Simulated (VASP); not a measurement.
Input of a VASP 6.6.1 run:

The input INCAR:

```
SYSTEM = HgSe
ALGO = Normal
EDIFF = 1E-7
EDIFFG = -0.005
ENCUT = 600
GGA = PE
IBRION = 2
ISIF = 3
ISMEAR = 0
KPAR = 2
LASPH = .TRUE.
LCHARG = .FALSE.
LREAL = .FALSE.
LWAVE = .FALSE.
NELM = 80
NSW = 90
PREC = Accurate
SIGMA = 0.03
```

KPOINTS

```
k-points
0
G
  9 9 3
  0 0 0
```

Contents of POSCAR:

```
HgSe                                    
1.0
    4.1194903224      0.0000000000      0.0000000000
   -2.0597451612      3.5675832738     -0.0000000000
   -0.0000000000     -0.0000000000     10.1141875376
  Hg              Se            
     3     3
Direct
     0.3556148174986060    0.0000000000000000    0.3333333300000021
     0.0000000000005902    0.3556148174997865    0.6666666699999979
     0.6443851825008037    0.6443851825002136    0.0000000000000000
     0.2721891280921907    0.0000000000000000    0.8333333300000021
     0.0000000000003622    0.2721891280929150    0.1666666699999979
     0.7278108719074471    0.7278108719070850    0.5000000000000000
```

Potentials or basis: VASP PAW PBE potentials, release 64 (Hg, Se).

The run is started by

```console
$ cat potpaw_PBE.64/Hg/POTCAR potpaw_PBE.64/Se/POTCAR > POTCAR
$ mpirun -np 2 vasp_std > vasp.out
```

Task: What does it give for the relaxed cell?

Result: a = 4.122 Å, b = 4.122 Å, c = 10.109 Å, α = 90.00°, β = 90.00°, γ = 120.00°.

Task: Predict the relaxed volume.

Result: 24.79 Å³/atom.

Task: Estimate the band gap on the k mesh.

Result: None (metal or under the smearing width).

Task: Estimate the space group after relaxing (to 0.05 Å).

Result: P3_121 (No. 152).

Final structure:
```xyz
6
Lattice="4.1216 0.0000 0.0000 -2.0608 3.5694 0.0000 0.0000 0.0000 10.1095" Properties=species:S:1:pos:R:3 pbc="T T T"
Hg    1.4664    0.0000    3.3698
Hg   -0.7332    1.2699    6.7397
Hg    1.3276    2.2995   10.1095
Se    1.1231    0.0000    8.4246
Se   -0.5616    0.9727    1.6849
Se    1.4992    2.5967    5.0547
```

Spin-orbit coupling is left out, which matters for the levels of Hg.

Run time: the PBE cell relaxation behind this (6 atoms in its input) took 2.9 min on 2 MPI ranks of AMD EPYC 9R14 (Zen 4). The host was shared, so the time is rough.
